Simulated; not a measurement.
input.yaml

```yaml
crystal:
  lattice:
    - [4.9087695479, 0.0, 0.0]
    - [-2.4543847739, 4.2511191298, 0.0]
    - [0.0, 0.0, 2.7863357261]
  atoms:
    - { symbol: Ge, position: [0.0, 1.0, 0.0] }
    - { symbol: Ge, position: [0.3333333333, 0.6666666667, 0.5] }
    - { symbol: Ge, position: [0.6666666667, 0.3333333333, 0.5] }
hamiltonian:
  xc: pbe
  pseudopotentials:
    kind: paw
    paw:
      Ge: "pseudopotentials/Ge.paw"
basis:
  ecutwfc: 420
  fft_grid_basis: typed
kpoints:
  mp_grid: { grid: [10, 10, 15], shift: [0, 0, 0] }
magnetization:
  spin_polarized: false
scf:
  occupations: { method: fermi_dirac, width: 0.1 }
output:
  stress: true
```

Output

```
Engine: dft, x86_64-unknown-linux-gnu
Pseudopotentials: kind: paw
Pseudopotential: Ge, paw, valence charge 14, recommended cutoff 420 eV (normal) 
Functional definition: PBE
  parameter kappa = 0.804
  parameter beta = 0.06672455060314922
  exchange = pbe_x(kappa = kappa, mu = beta*pi^2/3)
  correlation = pbe_c(beta = beta)
Crystal: 3 atoms, lattice volume = 58.145 Å³
Basis set: ecut = 420 eV, 1155 PW (Γ)
Bands: 25, of which v1, the nominal top of the filled ones, is band 21 counted from 1 (20 counted from 0)
Symmetry: 24 space group operations
Space group: P6/mmm (ITA 191), of the structure as read, at distance tolerance 3.9e-5 Å
k-points: 112 of 1500
Non-local potential: Ge, projectors of the file, l = 0: 2, l = 1: 2, l = 2: 3, l = 3: 1
PAW form: soft (Blöchl's): semilocal exchange-correlation on the pseudo side does not see the compensation charge
PAW one-centre angular grid: Ge, 590 points (default); XC on 64 Gauss nodes
Initial density: superposition of atomic densities (neutral atoms: chi_scale 0, normalization atom), corrected by the library's trained network
Initial wavefunctions: pseudopotential atomic-orbital guess
Functional: x = pbe(κ = 0.804, μ = 0.2195149727645171), c = pbe(β = 0.06672455060314922)
SCF iter   1: F=—  HF=-12883.982846 eV  |F-HF|=—  |Δ(HF+E_count)|=         —  Δρ=1.29e-3  dr2=1.64e-3  ethr=1.77e-3  ⟨swp⟩=5.5  Hψ=23028  notcnv=0  defer=61
automatic band count: the SCF goes on with 29 bands, as 25 were too few: the levels above may hold too much charge
SCF iter   2: F=—  HF=-12883.981956 eV  |F-HF|=—  |Δ(HF+E_count)|=   8.90e-4  Δρ=7.91e-4  dr2=5.80e-4  ethr=3.90e-6  ⟨swp⟩=2.0  Hψ=6018  notcnv=0  defer=79
SCF iter   3: F=—  HF=-12883.981995 eV  |F-HF|=—  |Δ(HF+E_count)|=   3.95e-5  Δρ=3.61e-4  dr2=7.89e-5  ethr=1.38e-6  ⟨swp⟩=2.0  Hψ=5457  notcnv=0  defer=79
SCF iter   4: F=—  HF=-12883.981936 eV  |F-HF|=—  |Δ(HF+E_count)|=   5.95e-5  Δρ=1.26e-4  dr2=7.86e-6  ethr=1.88e-7  ⟨swp⟩=2.0  Hψ=5439  notcnv=0  defer=79
SCF iter   5: F=—  HF=-12883.981933 eV  |F-HF|=—  |Δ(HF+E_count)|=   2.54e-6  Δρ=4.43e-5  dr2=1.06e-6  ethr=1.87e-8  ⟨swp⟩=2.0  Hψ=5470  notcnv=0  defer=79
SCF iter   6: F=-12883.981932 eV  HF=-12883.981933 eV  |F-HF|=5.93e-8  |Δ(HF+E_count)|=   5.39e-7  Δρ=1.01e-5  dr2=6.32e-8  ethr=2.38e-10  ⟨swp⟩=3.0  Hψ=11897  notcnv=0
SCF 1 converged in 6 iterations: F = -12883.981932 eV  dr2 = 6.32e-8
SCF converged after 6 iterations
Free energy (F): -12883.981932 eV
Harris-Foulkes:  -12883.981933 eV  (|F-HF|=5.93e-8)
Internal energy: -12883.932605 eV  (E = F + TS)
E sigma→0 (E₀):  -12883.957269 eV
Entropy (-TS):   -0.049327 eV (-16.442 meV/atom)
Fermi energy:    10.688611 eV
--- Per-component energies (eV) ---
  E_band       = -355.016067
  E_kinetic    = 329.881094
  E_local      = -6462.448828  (includes V_loc(G=0)·N_el)
  E_nonlocal   = 1245.115489
  E_hartree    = 2821.923728
  E_xc         = -226.442881
  E_vxc        = -193.072344  (∫ρ·V_xc dr)
  E_paw        = -6048.514289  (= ΣΔE_a)
  E_vpaw       = -918.341876  (= ΣTr[D̂ρ^β])
  E_aug_tail   = 0.000734  (compensation charges beyond the density's cutoff)
  E_ewald      = -4543.447653
  E_smearing   = -0.049327  (= −TS)
  E_closure    = -0.000000  (closes the sum)
  Σ components = -12883.981932   (vs F -12883.981932, Δ=0.00e0)
--- Stress (GPa, compression-positive) ---
        0.113294       0.000000       0.000000
       -0.000000       0.113294       0.000000
        0.000000       0.000000       0.379490
  P = ⅓ Tr σ = 0.2020 GPa (2.020 kbar)
```

The PBE equation of state behind this (3 atoms in its input) took 15 s of wall time on one thread (processor not recorded). The program was a development build.
